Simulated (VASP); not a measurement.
# O₃: core-level shifts with a core hole

O₃, molecule in box, 3 atoms in the cell. PBE, core levels, final state with a core hole; PAW potentials O (PBE set).

Element with the hole: O; Shell: 1s; Electrons taken from the shell: 0.25; Excited electron: added to the valence; Cell repeated: 1 × 1 × 1.

## Input

INCAR:
```
SYSTEM = O
GGA = PE
PREC = Accurate
ENCUT = 500
EDIFF = 1E-5
LREAL = .FALSE.
LASPH = .TRUE.
ALGO = Normal
NELM = 120
LWAVE = .FALSE.
LCHARG = .FALSE.
ISMEAR = 0
SIGMA = 0.05
ICORELEVEL = 2
CLNT = 1
CLN = 1
CLL = 0
CLZ = 0.25
NBANDS = 18
```

KPOINTS:
```
k-points
0
Gamma
  1 1 1
```

POSCAR.step1:
```
O
1.0
   11.0000000000      0.0000000000      0.0000000000
    0.0000000000     11.0000000000      0.0000000000
    0.0000000000      0.0000000000     10.0000000000
O O
1 2
Direct
    0.4699681800      0.4586000000      0.4794900000
    0.5679318200      0.4387545500      0.5363800000
    0.4344318200      0.5650636400      0.4704200000
```

POSCAR.step2:
```
O
1.0
   11.0000000000      0.0000000000      0.0000000000
    0.0000000000     11.0000000000      0.0000000000
    0.0000000000      0.0000000000     10.0000000000
O O
1 2
Direct
    0.5679318200      0.4387545500      0.5363800000
    0.4699681800      0.4586000000      0.4794900000
    0.4344318200      0.5650636400      0.4704200000
```

Commands (each step's output is kept before the next begins):
```
cat potpaw_PBE.64/O/POTCAR potpaw_PBE.64/O/POTCAR > POTCAR
cp POSCAR.step1 POSCAR
mpirun -np 4 vasp_gam > vasp.out
rm WAVECAR CHG
cp POSCAR.step2 POSCAR
mpirun -np 4 vasp_gam > vasp.out
```

## Result

O 1s binding energy by site (the hole sits on the first atom of each POSCAR):

| Site | Against the first (eV) |
|---|---|
| first atom of POSCAR.step1 | 0.00 |
| first atom of POSCAR.step2 | -5.00 |

VASP 6.6.1 took 30 s on 4 cores (AMD EPYC 7R13 (Zen 3)), a shared host.
